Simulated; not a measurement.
# RbLaS2 (NaFeO2 type): exact exchange against the cheap answer (a further series)

An exercise on one series of results from a longer session: the logs are not shown, and one member is left open.

Computed with an electronic-structure code (DFT at several levels, plane waves, PAW, unless a step's input says otherwise).

1 further run of the same task is left out (set aside as unsound or not needed).

## The starting structure

The structure is trigonal, space group R-3m (No. 166). The conventional cell has a = 4.304 Å, b = 4.304 Å, c = 22.846 Å, α = 90.00°, β = 90.00°, γ = 120.00°. Rb (site symmetry -3m) is surrounded by 6 S at 3.38 Å. La (site symmetry -3m) is surrounded by 6 S at 2.91 Å. S (site symmetry 3m) is surrounded by 3 La at 2.91 Å and 3 Rb at 3.38 Å.

As a file:

```
Rb La S
1.0
     2.15194    1.24242    7.61537
    -2.15194    1.24242    7.61537
     0.00000   -2.48485    7.61537
Rb La S
1 1 2
Direct
  0.50000 0.50000 0.50000
  0.00000 0.00000 0.00000
  0.26690 0.26690 0.26690
  0.73310 0.73310 0.73310
```

An earlier run on this cell at PBE gave 0.76 GPa at 30.541 Å³/atom (6×6×6 mesh), mesh gap 2.65 eV.

All runs below keep this geometry.

Levels to run, all on a 4×4×4 mesh: PBE0 + D4; PBE0; CAM-B3LYP; LC-ωPBE. Hardware: 4 threads of Arm Neoverse N1, shared host.

An earlier series ran PBE on this mesh: volume 30.541 Å³/atom, pressure 0.78 GPa, mesh gap 2.65 eV.

Set-up of the first run:

File input.yaml:

```yaml
crystal:
  lattice:
    - [2.1519397133, 1.2424229729, 7.6153698199]
    - [-2.1519397133, 1.2424229729, 7.6153698199]
    - [0.0, -2.4848459454, 7.61536982]
  atoms:
    - { symbol: Rb, position: [0.5, 0.5, 0.5] }
    - { symbol: La, position: [0.0, 0.0, 0.0] }
    - { symbol: S, position: [0.2669032753, 0.2669032753, 0.2669032753] }
    - { symbol: S, position: [0.7330967247, 0.7330967247, 0.7330967247] }
basis:
  ecutwfc: 420
  ecutrho_ratio: 4
kpoints:
  mp_grid: { grid: [4, 4, 4] }
hamiltonian:
  xc: pbe0
  dispersion: d4
scf:
  occupations: { method: gaussian, width: 0.05 }
  n_extra_bands: 11
output:
  forces: true
  stress: true
  eigenvalues: true
  populations: true
  hubbard: { sites: [{ species: La, l: f }] }
  dos: { projected: true, de: 0.02 }
```

Launch:

```
$ dft run input.yaml --threads 4 --pin off --max-ram 6144MiB --backend cpu --events-out ev --progress --plain --runs-dir out
```

Steps of the session up to this table: PBE0 + D4; PBE0; CAM-B3LYP; LC-ωPBE.

One table of the session follows, with a row left open; its other results are not shown here.

It belongs to the step «The sweep». 

```
               level  gap on the mesh (eV)
PBE (earlier series)                  2.65
           PBE0 + D4                  4.20
                PBE0                  4.20
           CAM-B3LYP                  6.33
             LC-ωPBE                     ?
```

Estimate the missing values for LC-ωPBE.

As computed: gap on the mesh (eV): 8.40. In the column «gap on the mesh (eV)» it is the highest.

Against 2.65 eV at PBE, the runs with exact exchange give 4.20 (PBE0 + D4) to 8.40 eV (LC-ωPBE). Levels with a dispersion term owe part of their pull to it. Gaps are over this coarse mesh alone, and total energies of different levels can't be compared. The program warned that the SCF threshold is loose for the stress of this hybrid run.

Limits of these values: Warnings in the runs' records: stress scf threshold loose, stress exchange threshold loose.

Run times: 6 timed runs behind this (inputs of 4 atoms) took 2 to 68 s of wall time each (median 44 s), on 4 threads of Arm Neoverse N1. Among them: PBE single point, 2 s; PBE fixed-volume relaxation, 13 s; PBE0 single point, 44 s; CAM-B3LYP single point, 63 s; LC-wPBE single point, 68 s. Each time covers all that its run computed. The machines were shared, so the times are rough. The program was a development build.
